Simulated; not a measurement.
Computed with DFT PBE, scalar-relativistic, plane waves, PAW. Settings: cutoff 420 eV, Γ-centred meshes spaced at most about 0.3 Å⁻¹ (2π included), Gaussian smearing. No spin polarisation.

Each guess is relaxed in cell and atoms at zero pressure, on a coarse mesh first where it starts far from rest and then on a converged one. The steps can't lower the symmetry of the start, but it can rise. Energies are static (0 K, no zero-point motion).

This guess for HfSiO4 isn't its lowest structure:

Space group F222 (No. 22). a = 5.324 Å, b = 7.131 Å, c = 8.467 Å, α = 90.00°, β = 90.00°, γ = 90.00°
| atom | site | symmetry | x | y | z |
| --- | --- | --- | --- | --- | --- |
| Hf | 4c | 222 | 0.7500 | 0.7500 | 0.2500 |
| Si | 4b | 222 | 0.5000 | 0.0000 | 0.0000 |
| O | 8e | 2.. | 0.7529 | 0.0000 | 0.0000 |
| O | 8g | ..2 | 0.0000 | 0.0000 | 0.2098 |

Question: What does it relax into?

Answer: F222 at 13.4 Å³/atom → F222 at 11.7 Å³/atom. Conventional cell: a = 5.136 Å, b = 7.030 Å, c = 7.745 Å. Hf has 4 O at 2.19 Å, 4 O at 2.32 Å and 4 Si at 2.91 Å; around Si lie 4 O at 1.67–1.69 Å and 4 Hf at 2.91 Å; O on its first site is surrounded by 1 Si at 1.67 Å and 2 Hf at 2.32 Å; O on its second site has 1 Si at 1.69 Å and 2 Hf at 2.19 Å.

```cif
data_structure
_symmetry_space_group_name_H-M 'F222'
_symmetry_Int_Tables_number 22
_cell_length_a 5.1359
_cell_length_b 7.0302
_cell_length_c 7.7446
_cell_angle_alpha 90.000
_cell_angle_beta 90.000
_cell_angle_gamma 90.000
_cell_volume 279.63
loop_
_atom_site_label
_atom_site_type_symbol
_atom_site_symmetry_multiplicity
_atom_site_Wyckoff_symbol
_atom_site_fract_x
_atom_site_fract_y
_atom_site_fract_z
_atom_site_occupancy
Hf1 Hf 4 d 0.75000 0.25000 0.25000 1
Si1 Si 4 b 0.50000 0.00000 0.00000 1
O1 O 8 f 0.50000 0.23784 0.00000 1
O2 O 8 g 0.50000 0.00000 0.21814 1
```

Question: Compare it with the lowest HfSiO4 structure at this level.

Answer: It lies 0.75 eV/atom above the lowest of the 14 forms computed, a structure that the Crystallography Open Database (COD) lists, of the zircon type. Space group I4_1/amd (No. 141), tetragonal, a = 6.646 Å, c = 6.014 Å. Around Hf lie 4 O at 2.14 Å, 4 O at 2.28 Å and 2 Si at 3.01 Å; around Si lie 4 O at 1.64 Å and 2 Hf at 3.01 Å; O has 1 Si at 1.64 Å, 1 Hf at 2.14 Å and 1 Hf at 2.28 Å. That form has 11.1 Å³/atom and a gap of 5.33 eV on its mesh; the guess's end has 0.97 eV. Counting O atoms around Hf and Si (those within 1.25 times the shortest such distance or 1.15 times the sum of covalent radii), the guess's end and the lowest form both have Hf 8, Si 4.

Spin–orbit coupling, which can matter for Hf, is left out. Kohn–Sham gaps at this level usually fall short of measured ones. Some candidate types were left out of the draw beforehand, so a known form may be missing.
